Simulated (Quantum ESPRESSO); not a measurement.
A calculation with Quantum ESPRESSO 7.5 of MgTeW2 (native input, structure typed inline):

Contents of pw.in:

```
&CONTROL
  calculation = 'scf'
  prefix = 'pwscf'
  outdir = './tmp'
  pseudo_dir = './pseudo'
  tprnfor = .true.
  tstress = .true.
  disk_io = 'nowf'
/
&SYSTEM
  ibrav = 0
  nat = 4
  ntyp = 3
  ecutwfc = 55
  ecutrho = 440
  nbnd = 26
  occupations = 'smearing'
  smearing = 'fd'
  degauss = 0.00367493
/
&ELECTRONS
  conv_thr = 8d-10
  electron_maxstep = 120
  mixing_beta = 0.5
/
ATOMIC_SPECIES
Mg    24.3050 Mg.pbe-n-kjpaw_psl.0.3.0.UPF
Te   127.6000 Te_pbe_v1.uspp.F.UPF
W    183.8400 W_pbe_v1.2.uspp.F.UPF
CELL_PARAMETERS angstrom
   2.0402603300    1.1779448500    6.6587988400
  -2.0402603300    1.1779448500    6.6587988400
   0.0000000000   -2.3558897000    6.6587988400
ATOMIC_POSITIONS crystal
Mg     0.0002411000    0.0002411000    0.0002411000
Te     0.4998710800    0.4998710800    0.4998710800
W      0.8751557600    0.8751557600    0.8751557600
W      0.3747310600    0.3747310600    0.3747310600
K_POINTS automatic
8 8 8 0 0 0
```

Potentials or basis: SSSP 1.3 efficiency PBE.

The run is started by

```sh
$ OMP_NUM_THREADS=1 pw.x -in pw.in > pw.out
```

The cell was built by a generator and needn't be a form met in nature.

Question: Write the same calculation in another form: ASE script, Cartesian positions.

Answer: As run:

File run.py:

```python
import numpy as np
from ase.calculators.espresso import Espresso, EspressoProfile
from ase.io import read

atoms = read('MgTeW2.xyz')

input_data = {
    'control': {'calculation': 'scf', 'prefix': 'pwscf', 'outdir': './tmp', 'tprnfor': True, 'tstress': True, 'disk_io': 'nowf'},
    'system': {'ecutwfc': 55.0, 'ecutrho': 440.0, 'nbnd': 26, 'occupations': 'smearing', 'smearing': 'fd', 'degauss': 0.00367493},
    'electrons': {'conv_thr': 8e-10, 'electron_maxstep': 120, 'mixing_beta': 0.5},
}
pseudopotentials = {'Mg': 'Mg.pbe-n-kjpaw_psl.0.3.0.UPF', 'W': 'W_pbe_v1.2.uspp.F.UPF', 'Te': 'Te_pbe_v1.uspp.F.UPF'}
profile = EspressoProfile(command='pw.x', pseudo_dir='pseudo')
dft = Espresso(profile=profile, input_data=input_data, pseudopotentials=pseudopotentials, kpts=(8, 8, 8), koffset=(0, 0, 0))
atoms.calc = dft

print(f'energy {atoms.get_potential_energy():.8f} eV')
print('forces (eV/A)')
print(np.round(atoms.get_forces(), 6))
print('stress (eV/A^3, Voigt)')
print(np.round(atoms.get_stress(), 8))
print(f'Fermi level {dft.get_fermi_level():.4f} eV')
```

MgTeW2.xyz

```xyz
4
Lattice="2.0402603300 1.1779448500 6.6587988400 -2.0402603300 1.1779448500 6.6587988400 0.0000000000 -2.3558897000 6.6587988400" Properties=species:S:1:pos:R:3 pbc="T T T"
Mg     0.0000000000      0.0000000000      0.0048163092
Te     0.0000000000      0.0000000000      9.9856229030
W      0.0000000000      0.0000000000     17.4824584785
W      0.0000000000      0.0000000000      7.4857762429
```

Potentials or basis: SSSP 1.3 efficiency PBE.

Launch:

```bash
$ OMP_NUM_THREADS=1 python run.py
```

Both were run:

|  | native input, structure typed inline | ASE script, Cartesian positions |
| --- | --- | --- |
| Pressure | 15.7 GPa | 15.7 GPa |
| Largest force | 1.266 eV/Å | 1.266 eV/Å |
| Band gap on the k mesh | none (metal or under the smearing width) | none (metal or under the smearing width) |

Keys that steer only the numerical path or the files written may differ.

Caveat: so large a pressure means that the cell lies far from this level's equilibrium, or that cutoff or potentials fall short; forces of over 1 eV/Å show positions far from the minimum, so gaps and moduli don't describe the material at rest.

Cost: two timed runs behind this (PBE single point; inputs of 4 atoms) needed 4.5 min of wall time each, on one thread of Intel Xeon Platinum 8488C (Sapphire Rapids). The hosts were shared with other jobs.
